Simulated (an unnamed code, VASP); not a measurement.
# Two plane-wave programs on InAs

File INCAR:

```
PREC = Accurate ; ENCUT = 520
EDIFF = 1E-6 ; ISMEAR = 0
SIGMA = 0.1 ; LREAL = F
LASPH = T ; NELM = 100
ALGO = Normal ; ISIF = 2
LWAVE = F ; LCHARG = T
GGA = CA ; LELF = T
LVHAR = T ; NBANDS = 26
```

File KPOINTS:

```
Automatic mesh
0
Gamma
  4 4 4
```

Contents of POSCAR:

```
InAs
1.0
    4.2897906284      0.0000000000      0.0000000000
    0.0000000000      6.0666800864      0.0000000000
    0.0000000000      0.0000000000      4.2268163941
In As
2 2
Direct
    0.0000000000      0.0000000000      0.0000000000
    0.5000000000      0.5000000000      0.5000000000
    0.0000000000      0.2500000000      0.5000000000
    0.5000000000      0.7500000000      0.0000000000
```

Input for the unnamed code:

```yaml
crystal:
  lattice:
    - [4.2897906284, 0.0, 0.0]
    - [0.0, 6.0666800864, 0.0]
    - [0.0, 0.0, 4.2268163941]
  atoms:
    - { symbol: In, position: [0.0, 0.0, 0.0] }
    - { symbol: In, position: [0.5, 0.5, 0.5] }
    - { symbol: As, position: [0.0, 0.25, 0.5] }
    - { symbol: As, position: [0.5, 0.75, 0.0] }
basis:
  ecutwfc: 420
kpoints:
  mp_grid: { grid: [4, 4, 4] }
hamiltonian:
  xc: lda
scf:
  occupations: { method: gaussian, width: 0.1 }
output:
  forces: true
  stress: true
  eigenvalues: true
```

The cell was built by a generator and isn't the measured one.

Alike in both runs: task single point; functional LDA; k mesh 4 × 4 × 4; occupations gaussian, width 0.1 eV; no spin polarisation.

|  | VASP | unnamed code |
| --- | --- | --- |
| version | VASP 6.6.1 | unnamed code |
| potentials or method | VASP PAW LDA potentials, release 64 (In_d, As) | scalar-relativistic, plane waves, PAW |
| plane-wave cutoff (eV) | 520 | 420 |
| valence electrons in the cell | 36 | 56 |

VASP gave:

* gap on the k mesh at the Fermi level (eV): 0.04
* least direct gap on the mesh (eV): 0.04
* pressure (GPa): 0.1
* largest component of the traceless stress (GPa): 1.23
* rms of the force components (eV/Å): 0.071

Task: Which values does the unnamed code return?

Result: gap on the k mesh at the Fermi level (eV): 0.04; least direct gap on the mesh (eV): 0.04; pressure (GPa): -0.1; largest component of the traceless stress (GPa): 1.22; rms of the force components (eV/Å): 0.070.

Atom by atom the forces differ by 0.001 eV/Å (rms over components). The two sets of potentials don't hold the same shells in valence.

Caveats: spin-orbit coupling is left out, which moves the levels of the heavy elements.

Time and hardware:

|  | unnamed code | VASP |
| --- | --- | --- |
| wall time | 2.9 s | not given |
| run on | 4 threads | 1 core |
| processor | Intel Xeon at 2.7 GHz | Intel Xeon 6975P-C (Granite Rapids) |
| launch command | `dft run input.yaml --threads 4 --pin off --max-ram 8192MiB --backend cpu --events-out ev --progress --plain --runs-dir out` | `mpirun -np 1 vasp_std > vasp.out` |

Each time is that of a single run on a host shared with other jobs, which can slow it. A run may also have computed things that aren't shown. The unnamed code was a development build. These times show the scale of the cost.
